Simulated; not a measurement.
# Trial structures of Na₃SmF: starts and ends

All numbers below come from an electronic-structure code, DFT PBE, scalar-relativistic, plane waves, PAW, and for the lanthanide a 4f-in-core norm-conserving potential. All cells share a 690 eV cutoff and Γ-centred k meshes spaced at most about 0.3 Å⁻¹ (about 0.25 or finer for metals, 2π included). No spin polarisation in the final relaxations.

Each guess was relaxed in cell and atoms at zero pressure, within the symmetry of its start. These are static total energies at zero pressure. Coordination counts Na or Sm atoms around F (for each partner element, those within 1.25 times its shortest distance or 1.15 times the sum of covalent radii, where it is the nearest in units of that sum or under 1.3; the shortest distance is added where it exceeds 1.18 times the sum of covalent radii).

```json
{"guess": "1", "made from": "SrCuO3 type", "start group": "Pm-3m", "V start (Å³/atom)": "16.3", "end group": "Pm-3m (antiperovskite)", "V end (Å³/atom)": "26.4", "coordination at the end": "F 6", "gap on mesh (eV)": "0", "E over the lowest end (meV/atom)": "1"}
{"guess": "2", "made from": "Yb3GaC type", "start group": "Pm-3m", "V start (Å³/atom)": "24.4", "end group": "?", "V end (Å³/atom)": "?", "coordination at the end": "?", "gap on mesh (eV)": "?", "E over the lowest end (meV/atom)": "?"}
{"guess": "3", "made from": "random cell", "start group": "P-6m2", "V start (Å³/atom)": "22.1", "end group": "P-6m2", "V end (Å³/atom)": "38.8", "coordination at the end": "F 6 from 3.1 Å", "gap on mesh (eV)": "0", "E over the lowest end (meV/atom)": "680"}
{"guess": "4", "made from": "TiPbO3 type", "start group": "P4mm", "V start (Å³/atom)": "17.5", "end group": "P4mm", "V end (Å³/atom)": "30.7", "coordination at the end": "F 4", "gap on mesh (eV)": "0", "E over the lowest end (meV/atom)": "0"}
```

Guess 2 as it starts:

```cif
data_structure
_symmetry_space_group_name_H-M 'Pm-3m'
_symmetry_Int_Tables_number 221
_cell_length_a 4.9580
_cell_length_b 4.9580
_cell_length_c 4.9580
_cell_angle_alpha 90.000
_cell_angle_beta 90.000
_cell_angle_gamma 90.000
_cell_volume 121.87
loop_
_atom_site_label
_atom_site_type_symbol
_atom_site_symmetry_multiplicity
_atom_site_Wyckoff_symbol
_atom_site_fract_x
_atom_site_fract_y
_atom_site_fract_z
_atom_site_occupancy
Na1 Na 3 c 0.50000 0.00000 0.50000 1
Sm1 Sm 1 b 0.50000 0.50000 0.50000 1
F1 F 1 a 0.00000 0.00000 0.00000 1
```

Problem. Fill in the missing row: what does this guess relax into, and where does it rank?

Solution. It ends in the antiperovskite type, space group Pm-3m (No. 221), with a = 6.860 Å, 64.6 Å³/atom and no gap. It lies 1.07 eV/atom over the lowest end, above guess 3 and so the highest of the set. Counting Na or Sm atoms around F, this end has F 12 from 4.9 Å and the lowest (guess 4) has F 4.

```yaml
crystal:
  lattice:
    - [6.86037, 0.00000, 0.00000]
    - [0.00000, 6.86037, 0.00000]
    - [0.00000, 0.00000, 6.86037]
  atoms:
    - { symbol: Na, position: [0.50000, 0.00000, 0.50000] }
    - { symbol: Na, position: [0.50000, 0.50000, 0.00000] }
    - { symbol: Na, position: [0.00000, 0.50000, 0.50000] }
    - { symbol: Sm, position: [0.50000, 0.50000, 0.50000] }
    - { symbol: F, position: [0.00000, 0.00000, 0.00000] }
```

Energies over the elements count from the elements' standard structures at the same level (F₂ as a molecule), with no fitted energy shifts.

Problem. Is the lowest end bound against the elements?

Solution. Yes: its formation energy is −0.53 eV/atom. It lies below the elements, which doesn't yet make it stable against other compounds or structures.

The k mesh leaves some 4 meV/atom of noise in the energy of each metallic cell. A magnetic state wasn't ruled out in cells without spin, among them P4mm, Pm-3m at 26.4 Å³/atom, P-6m2, Pm-3m at 64.6 Å³/atom. Cells relaxed within their symmetry can be saddle points. A lower structure may well exist outside this small set. Some types were kept out of the candidates beforehand, so the set may lack a known form.

The lanthanide is trivalent by construction, without f bands, f moments or other valences. The reference runs of the other elements, and any phases without the lanthanide, used 420 eV, which shifts energies against them by under 10 meV/atom. The lanthanide's reference is the lowest of its hcp, dhcp and fcc cells.

Time and hardware: 4 of the runs behind this (PBE cell relaxation; inputs of 5 atoms) took 47 s to 4.2 min of wall time each, on one thread of Arm Neoverse V2. Launch command: `dft run input.yaml --threads 1 --pin off --max-ram 2560MiB --backend cpu --events-out ev --progress --plain --runs-dir out`. The hosts were shared with other jobs. The program was a development build.
